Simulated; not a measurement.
# Two states of VPdO$_{2}$

```
V Pd O
1.0
     2.89357   -1.67060    6.02867
    -1.44678    2.50590    0.00000
     2.89357    1.67060   -6.02867
V Pd O
2 2 4
Direct
  0.00000 0.00000 0.50000
  0.50000 0.00000 0.00000
  0.00000 0.00000 0.00000
  0.50000 0.00000 0.50000
  0.23100 0.23100 0.88450
  0.73100 0.23100 0.38450
  0.26900 0.76900 0.61550
  0.76900 0.76900 0.11550
```

The numbers come from plane-wave PAW DFT: r2SCAN, with U_eff = 3.9 eV on Pd d, U_eff = 2.81 eV on V d, U_eff = 5.84 eV on O p (all-electron-ortho-atomic projectors), 500 eV, 4×8×4 Γ-centred k points, cold occupations (width 0.0805 eV). Nothing was relaxed.

State A: V1 up, V2 up, Pd3 up, Pd4 up (collinear spin). State B: V1 up, V2 down, Pd3 down, Pd4 up (collinear spin).

**Question.** Compare the two self-consistent states.

**Answer.** State A is lower by 4.9 meV an atom at zero smearing. So small a gap isn't resolved on this mesh where a state is a metal.

```tsv
state	free energy (meV/atom)	largest moment in a small sphere (μB)	net moment (μB/cell)	gap on mesh (eV)	pressure (GPa)	largest force (eV/Å)
A	0.0	1.41	4.81	metal	26.4	2.86
B	5.0	1.43	0.28	metal	26.5	3.47
```

Origin: a known structure type with other elements, at an estimated volume, so it need not be a known compound. Caveats: another magnetic order, which this cell may not hold, can open a gap; the k mesh is coarse if the cell is a metal; atoms or cell far from equilibrium.

Run times: of two timed runs behind this (inputs of 8 atoms), the shorter needed 3.6 min of wall time and the longer 3.8 min, on one thread (processor not recorded). The program was a development build.
